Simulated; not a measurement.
**Notes on La₂Ti₂S₂O₅**

```
La Ti S O
1.0
     0.00000    3.88425    0.00000
     3.88425    0.00000    0.00000
     1.94212    1.94212  -11.63761
La Ti S O
2 2 2 5
Direct
  0.33419 0.33419 0.33162
  0.66581 0.66581 0.66838
  0.07759 0.07759 0.84482
  0.92241 0.92241 0.15518
  0.20314 0.20314 0.59372
  0.79686 0.79686 0.40628
  0.59690 0.09690 0.80620
  0.09690 0.59690 0.80620
  0.40310 0.90310 0.19380
  0.90310 0.40310 0.19380
  0.00000 0.00000 0.00000
```

Single point with r2SCAN, no spin polarisation. Cutoff 500 eV, PAW datasets, 7×7×7 Γ-centred k mesh, fermi-dirac filling (width 0.0784 eV).

- Band edges: Within 0.7 eV of the edges, the states project mainly on S p (74 %) below the gap and on Ti d (89 %) above it.
- Electronic structure: The gap is 1.05 eV, direct at the points sampled.
- Contacts: Ti–O at 1.81 Å: least valence density 1.04 e/Å³ and ELF 0.26 there. La–O at 2.52 Å: least valence density 0.33 e/Å³ and ELF 0.16 there. La–S at 2.88 Å: least valence density 0.28 e/Å³ and ELF 0.22 there. Both are smooth PAW fields, read partly inside the augmentation spheres.
- Forces: The largest is on O7 (and as large on other atoms): 0.43 eV/Å, components (0.00, 0.00, -0.43). It makes 77° with the line to a nearest neighbour, Ti3 at 1.99 Å.
- Formation energy: -3.18 eV an atom against the elements' usual phases (free molecules for gases, crystals otherwise, with no correction for O₂ or N₂), so it is bound against them; other compounds may still compete. Relaxing would lower it.

Origin: a known structure type with other elements, at an estimated volume, so it need not be a known compound. Caveats: f levels without a U or exact exchange are poorly placed.

The run behind this (11 atoms in its input) took 29 s (wall time) on one thread (processor not recorded). The program was a development build.
